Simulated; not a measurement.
# An O vacancy next to H started in the widest void in corundum Al2O3, 120 atoms, charge +1

All numbers come from an electronic-structure code (PAW, plane waves, no spin–orbit coupling) at the single k point (¼, ¼, ¼) without its symmetry partners. The atoms were relaxed with PBEsol in a fixed cell; other functionals are single points on those atoms unless said otherwise. The valence top and gap of the host come from its small cell on a dense mesh, with the band extrema sought between the mesh points, lined up by the mean potential, PBEsol gap 6.03 eV, HSE06 gap 7.99 eV. The charge correction uses an assumed dielectric constant of 10.

Cell: a = 9.548 Å, b = 9.548 Å, c = 13.014 Å, α = 90.00°, β = 90.00°, γ = 120.00°.

Nearest atoms after relaxation, from the placed atom (for vacancies from the middle of the vacant sites): Al at 1.91 Å, Al at 1.91 Å, Al at 2.16 Å, Al at 2.16 Å, O at 2.56 Å, O at 2.57 Å, O at 2.61 Å, O at 2.62 Å.

Chemical potentials μ are those of reference phases of the elements at zero temperature by the same functional (the usual solids, diamond for C, grey Sn, and the molecules H2, N2, O2, F2, Cl2, Br2 and S8).

```csv
functional,E(defect) − E(host) − Σ nμ + q·E_VBM (eV),monopole (eV),alignment (eV),formation energy at E_F = VBM (eV),moment (μB),"wall time, shared host"
PBEsol,2.32,0.19,-0.09,2.42,0 (no spin),110 s on 7 threads of Neoverse-V2 (relaxation)
HSE06,1.29,0.19,-0.09,1.39,0 (no spin),10 min on 7 threads of Neoverse-V2
```

HSE06 one-electron levels near the gap (the ten most localised at most), from the host's valence top, not corrected for the charge's images:

```csv
level (eV),spin,filling,atoms sharing it,element of the atom with most weight
-0.27,both,2.00,59.0,spread
-0.24,both,2.00,55.2,spread
-0.23,both,2.00,70.1,spread
-0.19,both,2.00,62.8,spread
-0.14,both,2.00,63.3,spread
-0.13,both,2.00,64.9,spread
-0.12,both,2.00,65.9,spread
-0.05,both,2.00,60.5,spread
8.28,both,0.00,8.3,H
```

All elements are taken at their own reference at once; growth conditions shift these energies, within the limits that competing phases set.

One k point and a cell of this size can leave errors of several tenths of an eV in such numbers.
